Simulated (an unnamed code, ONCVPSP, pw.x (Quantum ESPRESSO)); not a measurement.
## Equation-of-state test of one ONCV potential (Mg (Z = 12))

- Element: magnesium
- Generator: ONCVPSP 4.0.1
- Type: optimised norm-conserving Vanderbilt (ONCV)
- Functional: PBEsol
- Relativity: scalar-relativistic
- Frozen core: [Ne]
- Valence charge: 2
- Reference configuration: 3s2
- Partial waves: 3s: rc 2.85 bohr, ncon 4, nbas 8, qcut 2.5 1/bohr, 2 projectors, debl 1.7 Ha; p scattering state at 0.04 Ha: rc 2.25 bohr, ncon 4, nbas 8, qcut 3.6 1/bohr, local; d scattering state at 0.29 Ha: rc 2.60 bohr, ncon 4, nbas 7, qcut 4 1/bohr, 2 projectors, debl 0.7 Ha
- Local potential: the p channel
- Core correction: Teter function fitted to the true core (icmod 2), fcfact 0.75

Crystal test: diamond Mg in pw.x 7.5, no spin, 8³ k-points, Fermi–Dirac smearing 0.01 Ry, cutoffs 50/200 Ry. The reference is all-electron LAPW (unnamed code) with the same functional, mesh and smearing; V0 and B0 come from Birch–Murnaghan fits to the pressures at five volumes. Errors are pseudo minus all-electron; Δ is the rms difference of the E(V) curves that follow from these fits, minima aligned, over ±6 % about the mean V0. Mesh and smearing are coarse, so the numbers serve the comparison and aren't converged zero-temperature values; the lattice is a test structure that the element need not adopt.

All-electron: a0 = 6.780 Å (V0 = 38.96 Å³/atom), B0 = 11.9 GPa.

Task: How far does the potential miss the all-electron equation of state?

Result: mean pressure error (GPa): -0.08; a0 (Å): 6.765; a0 error (%): -0.22; B0 error (%): +0.0; Δ (meV/atom): 0.7.

```csv
V (Å³/atom),P all-electron (GPa),P pseudo (GPa)
37.049,0.66,0.57
38.024,0.30,0.22
38.999,-0.01,-0.09
39.974,-0.29,-0.36
40.949,-0.54,-0.60
```

Task: At the middle volume, how do free energy and pressure move when the wave cutoff is lowered (ecutrho kept at four times it)?

Result:

```
cutoff (Ry)  shift of F (meV/atom)  shift of P (GPa)
         22                   +3.4             -0.02
         30                   +2.5             -0.00
         40                   +0.6             -0.02
```

The run at the middle volume (29 k-points, 7 iterations) took about 9.4 s on one core of a shared host (Intel(R) Xeon(R) 6975P-C, 192 threads, 1512 GiB, load 69).
